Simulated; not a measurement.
# Formation energy of MgSe

```
Mg Se
1.0
     0.00000    2.73611    2.73611
     2.73611    0.00000    2.73611
     2.73611    2.73611    0.00000
Mg Se
1 1
Direct
  0.00000 0.00000 0.00000
  0.50000 0.50000 0.50000
```

The cell comes from a relaxation on PAW files under the same functional, begun from a database entry that needn't be the ground state.

All numbers are r²SCAN results (scalar-relativistic) from the program, with a Γ-centred 9×9×9 k mesh, Fermi–Dirac smearing of 0.02 eV, no spin polarisation. Methods: LAPW: all electrons, basis error target 0.5 meV/atom; PAW: frozen-core files, cutoff 500 eV; crystal datasets: all electrons, by PAW datasets that the program makes for each cell.

The elements are taken as Mg hcp, Se trigonal Se, each relaxed on PAW files under the same functional and computed by the same method as the compound; zero-point and thermal terms are left out. The functional lacks long-range dispersion, which matters for the layered or molecular reference states.

The PAW files were made under PBE.

Question: What is the formation energy by LAPW, and how far do the other methods lie from it?

Answer: -1.460 eV/atom; PAW -1.3 meV/atom; crystal datasets +0.4 meV/atom. The compound is bound against these elements; other compounds of the system weren't compared.

Question: Give the LAPW value for one formula unit in kJ/mol.

Answer: -1.460 eV/atom × 2 atoms × 96.485 kJ/(mol·eV) = -281.7 kJ/mol, at zero temperature and without zero-point motion.

Cost: 3 timed runs behind this (inputs of 2 atoms) needed 3.9 to 12 s of wall time each, on one thread of Arm Neoverse V2. Launch command: `dft run input.yaml --threads 1 --pin off --max-ram 2048MiB --backend cpu --events-out ev --progress --plain --runs-dir out`. The hosts were shared, so the times are rough. The program was a development build.
